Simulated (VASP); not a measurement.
# Zr3C2 (P4/mmm) in VASP: a series of runs

Runs on Zr3C2. Level: PBE. Tasks: single point.

Program: VASP 6.6.1. These are calculated values, not measurements. Logs are shortened: lines on timing, memory, paths and dates and some standing lists are left out, and cuts for length are marked.

## 1. The cell of the first run

It takes space group P4/mmm (No. 123, tetragonal). Conventional cell: a = 4.443 Å, b = 4.443 Å, c = 3.438 Å, α = 90.00°, β = 90.00°, γ = 90.00°. Around Zr (site symmetry mmm) lie 2 Zr at 2.22 Å. Zr (site symmetry 4/mmm) is surrounded by 2 C at 1.72 Å. C (site symmetry 4/mmm) has 2 Zr at 1.72 Å as nearest neighbours. Around C (site symmetry 4/mmm) lie 8 Zr at 2.81 Å and 4 C at 3.14 Å.

The cell was built by a generator and needn't be a form met in nature.

## 2. Single point, PBE (random cell by space group and Wyckoff sites (P4/mmm, No. 123))

Contents of INCAR:

```
SYSTEM = Zr3C2
PREC = Accurate
ENCUT = 520
EDIFF = 1E-6
ISMEAR = 0
SIGMA = 0.1
LREAL = .FALSE.
LASPH = .TRUE.
NELM = 60
ALGO = Normal
ISIF = 2
LWAVE = .FALSE.
LCHARG = .FALSE.
GGA = PE
NBANDS = 30
```

Contents of KPOINTS:

```
Automatic mesh
0
G
  4 4 6
  0 0 0
```

Contents of POSCAR:

```
Zr3C2
1.0
    4.4427503300      0.0000000000      0.0000000000
    0.0000000000      4.4427503300      0.0000000000
    0.0000000000      0.0000000000      3.4381901400
Zr C
3 2
Direct
    0.0000000000      0.5000000000      0.0000000000
    0.5000000000      0.0000000000      0.0000000000
    0.5000000000      0.5000000000      0.0000000000
    0.5000000000      0.5000000000      0.5000000000
    0.0000000000      0.0000000000      0.5000000000
```

Potentials or basis: VASP PAW PBE potentials, release 64 (Zr_sv, C).

Started as:

```console
$ cat potpaw_PBE.64/Zr_sv/POTCAR potpaw_PBE.64/C/POTCAR > POTCAR
$ mpirun -np 1 vasp_std > vasp.out
```

OUTCAR:

```text
SYSTEM = Zr3C2
   PREC = Accurate
   ENCUT = 520
   EDIFF = 1E-6
   ISMEAR = 0
   LREAL = .FALSE.
   LASPH = .TRUE.
   NELM = 60
   ISIF = 2
   GGA = PE

 ion  position               nearest neighbor table
   1  0.000  0.500  0.000-   3 2.22   3 2.22   5 2.81   4 2.81   5 2.81   5 2.81   5 2.81   4 2.81
                             4 2.81   4 2.81   2 3.14   2 3.14   2 3.14   2 3.14
   2  0.500  0.000  0.000-   3 2.22   3 2.22   5 2.81   4 2.81   5 2.81   4 2.81   4 2.81   4 2.81
                             5 2.81   5 2.81   1 3.14   1 3.14   1 3.14   1 3.14
   3  0.500  0.500  0.000-   4 1.72   4 1.72   1 2.22   2 2.22   2 2.22   1 2.22
   4  0.500  0.500  0.500-   3 1.72   3 1.72   1 2.81   1 2.81   2 2.81   2 2.81   2 2.81   2 2.81
                             1 2.81   1 2.81
   5  0.000  0.000  0.500-   1 2.81   2 2.81   1 2.81   2 2.81   1 2.81   1 2.81   2 2.81   2 2.81

  LATTYP: Found a simple tetragonal cell.
 ALAT       =     4.4427503300
 C/A-ratio  =     0.7738877688

  Lattice vectors:

 A1 = (   4.4427503300,   0.0000000000,   0.0000000000)
 A2 = (   0.0000000000,   4.4427503300,   0.0000000000)
 A3 = (   0.0000000000,   0.0000000000,   3.4381901400)

Analysis of symmetry for initial positions (statically):
=====================================================================
 Subroutine PRICEL returns:
 Original cell was already a primitive cell.

 Routine SETGRP: Setting up the symmetry group for a
 simple tetragonal supercell.

 Subroutine GETGRP returns: Found 16 space group operations
 (whereof 16 operations were pure point group operations)
 out of a pool of 16 trial point group operations.

The static configuration has the point symmetry D_4h.

Analysis of symmetry for dynamics (positions and initial velocities):
=====================================================================
 Subroutine PRICEL returns:
 Original cell was already a primitive cell.

 Routine SETGRP: Setting up the symmetry group for a
 simple tetragonal supercell.

 Subroutine GETGRP returns: Found 16 space group operations
 (whereof 16 operations were pure point group operations)
 out of a pool of 16 trial point group operations.

The dynamic configuration has the point symmetry D_4h.

 Subroutine INISYM returns: Found 16 space group operations
 (whereof 16 operations are pure point group operations),
 and found     1 'primitive' translations

----------------------------------------------------------------------------------------

                                     Primitive cell

  volume of cell :      67.8631

  direct lattice vectors                    reciprocal lattice vectors
     4.442750330  0.000000000  0.000000000     0.225085797  0.000000000  0.000000000
     0.000000000  4.442750330  0.000000000     0.000000000  0.225085797  0.000000000
     0.000000000  0.000000000  3.438190140     0.000000000  0.000000000  0.290850697

  length of vectors
     4.442750330  4.442750330  3.438190140     0.225085797  0.225085797  0.290850697

  position of ions in fractional coordinates (direct lattice)
     0.000000000  0.500000000  0.000000000
     0.500000000  0.000000000  0.000000000
     0.500000000  0.500000000  0.000000000
     0.500000000  0.500000000  0.500000000
     0.000000000  0.000000000  0.500000000

  ion indices of the primitive-cell ions
   primitive index   ion index
                 1           1
                 2           2
                 3           3
                 4           4
                 5           5

----------------------------------------------------------------------------------------

 KPOINTS: Automatic mesh

Automatic generation of k-mesh.
 Grid dimensions read from file:
 generate k-points for:    4    4    6

 Generating k-lattice:

  Cartesian coordinates                     Fractional coordinates (reciprocal lattice)
     0.056271449  0.000000000  0.000000000     0.250000000  0.000000000  0.000000000
     0.000000000  0.056271449  0.000000000     0.000000000  0.250000000  0.000000000
     0.000000000  0.000000000  0.048475116     0.000000000  0.000000000  0.166666667

  Length of vectors
     0.056271449  0.056271449  0.048475116

  Shift w.r.t. Gamma in fractional coordinates (k-lattice)
     0.000000000  0.000000000  0.000000000

 Subroutine IBZKPT returns following result:
 ===========================================

 Found     24 irreducible k-points:

 Following reciprocal coordinates:
            Coordinates               Weight
  0.000000  0.000000  0.000000      1.000000
  0.250000  0.000000  0.000000      4.000000
  0.500000  0.000000  0.000000      2.000000
  0.250000  0.250000  0.000000      4.000000
  0.500000  0.250000  0.000000      4.000000
  0.500000  0.500000  0.000000      1.000000
[... 16 lines left out ...]
  0.500000  0.250000  0.500000      4.000000
  0.500000  0.500000  0.500000      1.000000
   k-points           NKPTS =     24   k-points in BZ     NKDIM =     24   number of bands    NBANDS=     30
   number of dos      NEDOS =    301   number of ions     NIONS =      5
   total plane-waves  NPLWV =  36288
   dimension x,y,z NGX =    36 NGY =   36 NGZ =   28
   dimension x,y,z NGXF=    72 NGYF=   72 NGZF=   56
   ions per type =               3   2
   NGX,Y,Z   is equivalent  to a cutoff of  13.47, 13.47, 13.54 a.u.
   NGXF,Y,Z  is equivalent  to a cutoff of  26.94, 26.94, 27.08 a.u.
 SYSTEM =  Zr3C2
   PREC   = accura    normal or accurate (medium, high low for compatibility)
   ISTART =      0    job   : 0-new  1-cont  2-samecut
   ICHARG =      2    charge: 1-file 2-atom 10-const
   ISPIN  =      1    spin polarized calculation?
   LNONCOLLINEAR =      F non collinear calculations
   LSORBIT =      F    spin-orbit coupling
   LASPH  =      T    aspherical Exc in radial PAW
   ENCUT  =  520.0 eV  38.22 Ry    6.18 a.u.   8.26  8.26  6.39*2*pi/ulx,y,z
   NELM   =     60;   NELMIN=  2; NELMDL= -5     # of ELM steps
   EDIFF  = 0.1E-05   stopping-criterion for ELM
   LREAL  =      F    real-space projection
   EDIFFG = 0.1E-04   stopping-criterion for IOM
   NSW    =      0    number of steps for IOM
   IBRION =     -1    ionic relax: 0-MD 1-quasi-New 2-CG
   NFREE  =      0    steps in history (QN), initial steepest desc. (CG)
   ISIF   =      2    stress and relaxation
   ISYM   =      2    0-nonsym 1-usesym 2-fastsym
   POTIM  = 0.5000    time-step for ionic-motion
   TEBEG  =    0.0;   TEEND  =   0.0 temperature during run
   PSTRESS=    0.0 pullay stress
   NELECT =      44.0000    total number of electrons
   NUPDOWN=      -1.0000    fix difference up-down
   EMIN   =  10.00;   EMAX   =-10.00  energy-range for DOS
   EFERMI =   0.00;   METHOD = LEGACY
   ISMEAR =     0;   SIGMA  =   0.10  broadening in eV -4-tet -1-fermi 0-gaus
   EFERMI_NEDOS =   21; number of points for ismear=-14 and -15
   IALGO  =     38    algorithm
   IMIX   =      4    mixing-type and parameters
     AMIX     =   0.40;   BMIX     =  1.00
     AMIX_MAG =   1.60;   BMIX_MAG =  1.00
  volume/ion in A,a.u.               =      13.57        91.59
  Fermi-wavevector in a.u.,A,eV,Ry     =   1.416928  2.677606 27.316217  2.007685
  Thomas-Fermi vector in A             =   2.538211
   LORBIT       =      0    0 simple, 1 ext, 2 COOP (PROOUT), +10 PAW based schemes
   GGA     = PE    functional components
   LHFCALC =     F    Hartree Fock is set to
   AEXX    =    0.0000 exact exchange contribution
   IVDW    =     0    specifies the selected vdW correction
   LEPSILON=     F    determine dielectric tensor
   LRPA    =     F    only Hartree local field effects (RPA)
 non-spin polarized calculation
 Gauss-broadening in eV      SIGMA  =   0.10
  energy-cutoff  :      520.00
  volume of cell :       67.86
 maximum number of plane-waves:      1889
 NGX is ok and might be reduce to    36
   NGX = 17   NGY = 17   NGZ = 13

 number of electron      44.0000004 magnetization

 Free energy of the ion-electron system (eV)
  ---------------------------------------------------
  ext. energy  EPLUGINS =         0.00000000
  ---------------------------------------------------
  free energy    TOTEN  =       -26.76563808 eV

  energy without entropy =      -26.74958003  energy(sigma->0) =      -26.75760905

 E-fermi :  10.7955     XC(G=0): -12.0962

 val. band max:       10.7470169077   @ k =   0.2500   0.0000   0.0000
 cond. band min:      10.7968817152   @ k =   0.5000   0.2500   0.1667
 fundamental gap:      0.0498648075
 Fermi energy:        10.7955298760

 k-point     1 :       0.0000    0.0000    0.0000
  band No.  band energies     occupation
      1     -39.0931      2.00000
      2     -38.2422      2.00000
      3     -36.3695      2.00000
      4     -19.8620      2.00000
      5     -19.8620      2.00000
      6     -17.4409      2.00000
[... 22 lines left out ...]
     29      13.5465      0.00000
     30      15.6655      0.00000

 k-point     2 :       0.2500    0.0000    0.0000
  band No.  band energies     occupation
      1     -38.9573      2.00000
      2     -38.2783      2.00000
      3     -36.5533      2.00000
      4     -19.8335      2.00000
      5     -18.9533      2.00000
      6     -17.3431      2.00000
[... 22 lines left out ...]
     29      14.3658      0.00000
     30      14.6563      0.00000

 k-point     3 :       0.5000    0.0000    0.0000
  band No.  band energies     occupation
      1     -38.7729      2.00000
      2     -38.3514      2.00000
      3     -36.7464      2.00000
      4     -19.8044      2.00000
      5     -17.2252      2.00000
      6     -16.9830      2.00000
[... 22 lines left out ...]
     29      13.7554      0.00000
     30      15.7514      0.00000

 k-point     4 :       0.2500    0.2500    0.0000
  band No.  band energies     occupation
      1     -38.8097      2.00000
      2     -38.2969      2.00000
      3     -36.7662      2.00000
      4     -18.9455      2.00000
      5     -18.8949      2.00000
      6     -17.2340      2.00000
[... 616 lines left out ...]
     29      15.0916      0.00000
     30      15.1566      0.00000

 k-point    23 :       0.5000    0.2500    0.5000
  band No.  band energies     occupation
      1     -38.5791      2.00000
      2     -38.3309      2.00000
      3     -36.9911      2.00000
      4     -18.8357      2.00000
      5     -17.5193      2.00000
      6     -16.9594      2.00000
[... 22 lines left out ...]
     29      14.7601      0.00000
     30      14.9871      0.00000

 k-point    24 :       0.5000    0.5000    0.5000
  band No.  band energies     occupation
      1     -38.3306      2.00000
      2     -38.3306      2.00000
      3     -37.3205      2.00000
      4     -17.3232      2.00000
      5     -17.0493      2.00000
      6     -16.8694      2.00000
[... 22 lines left out ...]
     29      14.5903      0.00000
     30      15.0805      0.00000

------------------------ aborting loop because EDIFF is reached ----------------------------------------

  FORCE on cell =-STRESS in cart. coord.  units (eV):
  Direction    XX          YY          ZZ          XY          YZ          ZX
  --------------------------------------------------------------------------------------
  -------------------------------------------------------------------------------------
  Total       29.2236111     29.2236111     29.3405983      0.0000000      0.0000000      0.0000000
  in kB      689.9390965    689.9390965    692.7010432      0.0000000      0.0000000      0.0000000
  external PRESSURE =     690.8597454 kB  Pullay stress =       0.0000000 kB

 VOLUME and BASIS-vectors are now :
 -----------------------------------------------------------------------------
  energy-cutoff  :      520.00
  volume of cell :       67.86
      direct lattice vectors                 reciprocal lattice vectors
     4.442750330  0.000000000  0.000000000     0.225085797  0.000000000  0.000000000
     0.000000000  4.442750330  0.000000000     0.000000000  0.225085797  0.000000000
     0.000000000  0.000000000  3.438190140     0.000000000  0.000000000  0.290850697

 POSITION                                       TOTAL-FORCE (eV/Angst)
 -----------------------------------------------------------------------------------
      0.00000      2.22138      0.00000         0.000000      0.000000      0.000000
      2.22138      0.00000      0.00000         0.000000      0.000000      0.000000
      2.22138      2.22138      0.00000         0.000000      0.000000      0.000000
      2.22138      2.22138      1.71910         0.000000      0.000000      0.000000
      0.00000      0.00000      1.71910         0.000000      0.000000      0.000000
 -----------------------------------------------------------------------------------
    total drift:                                0.000000      0.000000     -0.000000

  FREE ENERGIE OF THE ION-ELECTRON SYSTEM (eV)
  ---------------------------------------------------
  free  energy   TOTEN  =       -26.7656380772 eV

  energy  without entropy=      -26.7495800263  energy(sigma->0) =      -26.75760905
```

Run time: 41 s. Hardware: 1 thread of Intel Xeon Platinum 8488C (Sapphire Rapids), shared host; peak memory 0.19 GiB.

Results:

```yaml
Free_energy: -26.7656 eV
Pressure: 69.1 GPa
Band_gap_on_the_k_mesh: none (metal or under the smearing width)
```

Caveat: the pressure on the cell as given is tens of GPa.

## 3. Single point, PBE (random cell by space group and Wyckoff sites (P4/mmm, No. 123))

Contents of INCAR:

```
SYSTEM = Zr3C2
PREC     = Accurate       ! precision mode
ENCUT    = 520            ! plane-wave cutoff, eV
EDIFF    = 1E-6           ! SCF threshold, eV
ISMEAR   = 0              ! smearing method
SIGMA    = 0.1            ! smearing width, eV
LREAL    = .False.        ! projectors in reciprocal space
LASPH    = .True.         ! aspherical terms in the spheres
NELM     = 100            ! most SCF steps
ALGO     = Fast           ! electronic algorithm
ISIF     = 2              ! what is computed and relaxed
LWAVE    = .False.        ! write WAVECAR
LCHARG   = .False.        ! write CHGCAR
GGA      = PE             ! functional
NBANDS   = 30             ! bands
```

Contents of KPOINTS:

```
Automatic mesh
0
Gamma
  8 8 10
  0 0 0
```

POSCAR, as its differences from that of step 2:

```diff
@@ -2,5 +2,5 @@
 1.0
-    4.4427503300      0.0000000000      0.0000000000
-    0.0000000000      4.4427503300      0.0000000000
-    0.0000000000      0.0000000000      3.4381901400
+    5.0835177636      0.0000000000      0.0000000000
+    0.0000000000      5.0835177636      0.0000000000
+    0.0000000000      0.0000000000      4.0096000700
 Zr C
```

Potentials or basis: VASP PAW PBE potentials, release 64 (Zr_sv, C).

Started as:

```console
$ cat potpaw_PBE.64/Zr_sv/POTCAR potpaw_PBE.64/C/POTCAR > POTCAR
$ mpirun -np 1 vasp_std > vasp.out
```

It took 8.2 min on 1 thread of Intel Xeon Platinum 8488C (Sapphire Rapids), shared host; peak memory 0.36 GiB.

It converged, with:

```yaml
Free_energy: -32.3000 eV
Pressure: 0.1 GPa
Band_gap_on_the_k_mesh: none (metal or under the smearing width)
```

Stress tensor (GPa, compression positive):
```
0.14 0.00 0.00
0.00 0.14 0.00
0.00 0.00 0.06
```

Levels at points of the mesh, in eV from the Fermi level:
| k point | band 19 | band 20 | band 21 | band 22 | band 23 | band 24 | band 25 | band 26 |
| --- | --- | --- | --- | --- | --- | --- | --- | --- |
| (0.00, 0.00, 0.00) | -1.58 | -1.13 | -1.13 | -0.06 | 0.06 | 0.41 | 0.54 | 0.54 |
| (0.50, 0.00, 0.00) | -1.33 | -0.98 | -0.47 | 0.42 | 0.61 | 0.63 | 0.70 | 0.93 |
| (0.50, 0.50, 0.00) | -0.39 | -0.08 | 0.42 | 0.43 | 0.43 | 1.54 | 1.54 | 1.58 |
| (0.00, 0.00, 0.50) | -2.87 | -2.02 | -1.60 | -0.64 | -0.64 | 2.44 | 2.82 | 2.94 |
| (0.50, 0.00, 0.50) | -2.11 | -1.73 | -1.22 | -0.57 | 0.42 | 0.79 | 1.10 | 1.70 |
| (0.50, 0.50, 0.50) | -0.65 | -0.65 | 0.39 | 0.39 | 0.39 | 1.13 | 1.13 | 1.46 |
